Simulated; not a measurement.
A crystal relaxed with r2SCAN in a PAW code has space group R-3:H (No. 148) and a = 5.341 Å, c = 16.772 Å.

```tsv
atom	site	x	y	z
Ag	6c	0.3333	0.6667	0.0275
Sb	6c	0.0000	0.0000	0.1629
Xx	18f	0.7215	0.0481	0.2333
```

The r2SCAN gap is indirect, 0.67 eV (k = (0.062, 1/3, 0.135) to Γ), below the direct gap of 0.69 eV at Γ. The HSE06 gap is indirect, 1.82 eV (k = (0.062, 1/3, 0.135) to Γ), below the direct gap of 1.85 eV at Γ. Meshes: r2SCAN 6×6×6, HSE06 4×4×4.

Problem. Which element is Xx?
A. Te
B. S
C. O
D. Se

Solution. C. Xx is O: ilmenite AgSbO3. Around Ag lie 6 O at 2.39–2.69 Å; around Sb lie 6 O at 1.99–2.01 Å; around O lie 2 Sb at 1.99–2.01 Å and 2 Ag at 2.39–2.69 Å.

(Calculated; spin-unpolarised; the phase may be known or hypothetical.)

No spin-orbit coupling is included; it can move band edges with weight on the heavy atoms by tenths of an eV.

Where an edge lies off the special points, it is a point of the mesh or the k point where a search put PBE's edge or least direct gap, reused for the other functionals, whose own edges may lie a little apart.

Coordinates of k points refer to the reciprocal vectors of the primitive cell of the runs.

The meshes of the hybrids are coarse, so their gaps aren't converged to the digits shown.

Run times: 7 timed runs behind this (inputs of 10 atoms) took 11 s to 5.8 min of wall time each (median 2.2 min), on 4 threads of Arm Neoverse N1. Among them: PBE band structure, 16 s; r2SCAN single point, 25 s; PBE relaxation, 2.2 min; r2SCAN relaxation, 2.3 min; HSE06 single point, 5.7 min. Each time covers all that its run computed. The hosts were shared with other jobs. The program was a development build.
